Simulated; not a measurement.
# Zr started on a Si site and Zr started on a Si site, 3.06 Å apart on the ideal sites in β-Si3N4, 42 atoms, charge 0 (first site at 0.232, 0.406, 0.417 in fractions of the cell)

All numbers come from an electronic-structure code (PAW, plane waves, no spin–orbit coupling) at the single k point (¼, ¼, ¼) without its symmetry partners. The atoms were relaxed with PBEsol in a fixed cell; other functionals are single points on those atoms unless said otherwise. The valence top and gap of the host come from its small cell on a dense mesh, with the band extrema sought between the mesh points, lined up by the mean potential, PBEsol gap 4.19 eV, HSE06 gap 5.76 eV.

Cell: a = 7.625 Å, b = 7.625 Å, c = 8.731 Å, α = 90.00°, β = 90.00°, γ = 120.00°.

Nearest atoms after relaxation, from the placed atom (for vacancies from the middle of the vacant sites): N at 1.97 Å, N at 1.98 Å, N at 2.00 Å, N at 2.01 Å, N at 2.57 Å, Si at 2.87 Å, Si at 2.91 Å, Si at 2.98 Å.

Chemical potentials μ are those of reference phases of the elements at zero temperature by the same functional (the usual solids, diamond for C, grey Sn, and the molecules H2, N2, O2, F2, Cl2, Br2 and S8).

```tsv
functional	E(defect) − E(host) − Σ nμ + q·E_VBM (eV)	monopole (eV)	alignment (eV)	formation energy at E_F = VBM (eV)	moment (μB)	wall time, shared host
PBEsol	2.63	0.00	0.00	2.63	0 (no spin)	7 s on NVIDIA H100 (relaxation)
HSE06	2.34	0.00	0.00	2.34	0 (no spin)	9.1 s on NVIDIA H100
```

HSE06 one-electron levels near the gap (the ten most localised at most), from the host's valence top:

```csv
level (eV),spin,filling,atoms sharing it,element of the atom with most weight
-0.27,both,2.00,11.6,N
4.66,both,0.00,7.8,Zr
4.76,both,0.00,6.7,Zr
5.47,both,0.00,12.6,Zr
5.54,both,0.00,9.4,Zr
6.03,both,0.00,11.4,Zr
```

All elements are taken at their own reference at once; growth conditions shift these energies, within the limits that competing phases set.

The runs had no spin; a d shell or close levels can favour a state with a moment.

One k point and a cell of this size can leave errors of several tenths of an eV in such numbers.
